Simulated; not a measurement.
Computed with DFT PBE, scalar-relativistic, plane waves, PAW. Settings: cutoff 420 eV, Γ-centred meshes spaced at most about 0.3 Å⁻¹, and about 0.25 Å⁻¹ or finer for metals (2π included), Gaussian smearing. No spin polarisation.

These are static total energies at zero pressure.

**Question.** Which of these relaxed structures of Ga₄TeO is the lowest in energy?
A.

```
CELL_PARAMETERS angstrom
5.59682 0.00000 0.00000
-2.79841 4.84699 0.00000
0.00000 0.00000 7.30323
ATOMIC_POSITIONS crystal
Ga 0.82421 0.17579 0.54277
Ga 0.82421 0.64842 0.54277
Ga 0.35158 0.17579 0.54277
Ga 0.33333 0.66667 0.34314
Te 0.00000 0.00000 0.22465
O 0.00000 0.00000 0.68064
```

B.

```
CELL_PARAMETERS angstrom
3.83285 -5.33397 0.00000
3.83285 5.33397 0.00000
0.00000 0.00000 3.25142
ATOMIC_POSITIONS crystal
Ga 0.33393 0.66607 0.00000
Ga 0.66607 0.33393 0.00000
Ga 0.00000 0.50000 0.50000
Ga 0.50000 0.00000 0.50000
Te 0.00000 0.00000 0.50000
O 0.50000 0.50000 0.00000
```

C.

```
CELL_PARAMETERS angstrom
5.17365 0.00000 0.00000
0.00000 4.40771 0.00000
-0.22579 0.00000 6.12684
ATOMIC_POSITIONS crystal
Ga 0.46023 0.00000 0.26856
Ga 0.25306 0.50000 0.71266
Ga 0.74694 0.50000 0.28734
Ga 0.53977 0.00000 0.73144
Te 0.00000 0.00000 0.00000
O 0.00000 0.50000 0.50000
```

D.

```
CELL_PARAMETERS angstrom
4.56216 0.00000 0.00000
0.74188 4.80667 0.00000
1.30813 0.87481 6.33391
ATOMIC_POSITIONS crystal
Ga 0.06138 0.46089 0.72308
Ga 0.35686 0.26881 0.36840
Ga 0.52844 0.67299 0.71273
Ga 0.74386 0.66390 0.23248
Te 0.20944 0.00920 0.01695
O 0.60002 0.92421 0.44636
```

**Answer.** D. The next of these, C, lies 116 meV/atom higher. Forms: D P1; C P2/m; B Cmmm; A P3m1. Counting O or Te atoms around Ga (for each partner element, those within 1.25 times its shortest distance or 1.15 times the sum of covalent radii, where it is the nearest in units of that sum or under 1.3; a plus sign parts groups by distance over the sum of covalent radii; the shortest distance is added where it exceeds 1.18 times the sum of covalent radii; a slash parts the counts of unlike sites): D has Ga 1/1+1/2/3; C has Ga 1+1/1+2; B has Ga 1/2 from 3.3 Å; A has Ga 2/3 from 3.3 Å. Origin: A, B and C, invented; D, invented, then shaken at random and relaxed again.

Weakly bound directions are ill-defined at this level, which has no dispersion term (P3m1), and this can change margins and order among such cells. Spin–orbit coupling, which can matter for Te, is left out. Cells relaxed within their symmetry can be saddle points. Some candidate types were left out of the draw beforehand, so a known form may be missing.
